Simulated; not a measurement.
Level of theory: DFT PBE, scalar-relativistic, plane waves, PAW. Settings: cutoff 420 eV, Γ-centred meshes spaced at most about 0.3 Å⁻¹, and about 0.25 Å⁻¹ or finer for metals (2π included), Gaussian smearing. No spin polarisation.

These are static total energies at zero pressure.

Question: Order these relaxed structures of Li2B by energy, lowest first, with the energy over the lowest of them.
1. Space group Fm-3m (No. 225), cubic, a = 5.471 Å. Li has 4 B at 2.37 Å and 6 Li at 2.74 Å; B is surrounded by 8 Li at 2.37 Å.
2. Space group P6/mmm (No. 191), hexagonal, a = 3.870 Å, c = 2.054 Å. Li has 2 Li at 2.05 Å, 3 Li at 2.23 Å and 6 B at 2.46 Å; around B lie 2 B at 2.05 Å and 12 Li at 2.46 Å.
3. Space group P4/mmm (No. 123), tetragonal, a = 4.093 Å, c = 2.128 Å. Around Li lie 2 Li at 2.13 Å and 4 B at 2.31 Å; B is surrounded by 2 B at 2.13 Å and 8 Li at 2.31 Å.
4. Space group I4/mcm (No. 140), tetragonal, a = 6.393 Å, c = 3.262 Å. Li is surrounded by 2 Li at 2.32 Å, 4 B at 2.54 Å, 4 Li at 2.60 Å and 1 Li at 2.87 Å; B is surrounded by 2 B at 1.63 Å and 8 Li at 2.54 Å.

Answer: 4 (0 meV/atom), 2 (316 meV/atom), 3 (407 meV/atom), 1 (755 meV/atom). Forms: cell 4 I4/mcm; cell 2 P6/mmm; cell 3 P4/mmm; cell 1 anti-fluorite type, Fm-3m. Counting B atoms around Li (those within 1.25 times the shortest such distance or 1.15 times the sum of covalent radii; the shortest distance is added where it exceeds 1.18 times the sum of covalent radii): cell 4 has Li 4 from 2.5 Å; cell 2 has Li 6; cell 3 has Li 4; cell 1 has Li 4. Cell 4 holds B–B chains (shortest 1.63 Å) (bonds between like non-metal atoms; other contacts aren't counted). All come from invented guesses. Even the lowest of the cells shown lies +0.04 eV/atom against the elements.

Cells relaxed within their symmetry can be saddle points. Some structure types and database cells were kept out of the candidates from the start, so a known form may be missing.
